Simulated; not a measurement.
A crystal relaxed with r2SCAN has space group P-4m2 (No. 115) and a = 4.496 Å, c = 6.323 Å.

```csv
atom,site,x,y,z
Se,1a,0.0000,0.0000,0.0000
Cd,2g,0.0000,0.5000,0.7678
Xx,1c,0.5000,0.5000,0.5000
```

The r2SCAN gap is direct at Γ: 0.92 eV. The HSE06 gap is direct at Γ: 1.32 eV. With PBE the gap is 0.46 eV and direct, at Γ. Meshes: r2SCAN 6×6×4, HSE06 4×4×4, PBE 6×6×4. r2SCAN's ε∞ is 7.2 in all directions.

Q: Which element is Xx?
A. S
B. O
C. Te

A: C. Xx is Te: Cd₂TeSe as one 4-atom ordering (P-4m2) on the zincblende lattice. Se has 4 Cd at 2.68 Å; Cd has 2 Se at 2.68 Å and 2 Te at 2.81 Å; Te has 4 Cd at 2.81 Å.

All values are calculated for a non-magnetic cell, which may be hypothetical.

Spin-orbit coupling is left out, which matters wherever the heavy atoms make up the band edges.

The meshes of the hybrids are coarse, so their gaps aren't converged to the digits shown.

Cost: 7 timed runs behind this (inputs of 4 atoms) took 8.5 s to 2.5 min of wall time each (median 34 s), on 2 threads (processor not recorded). The program was a development build.
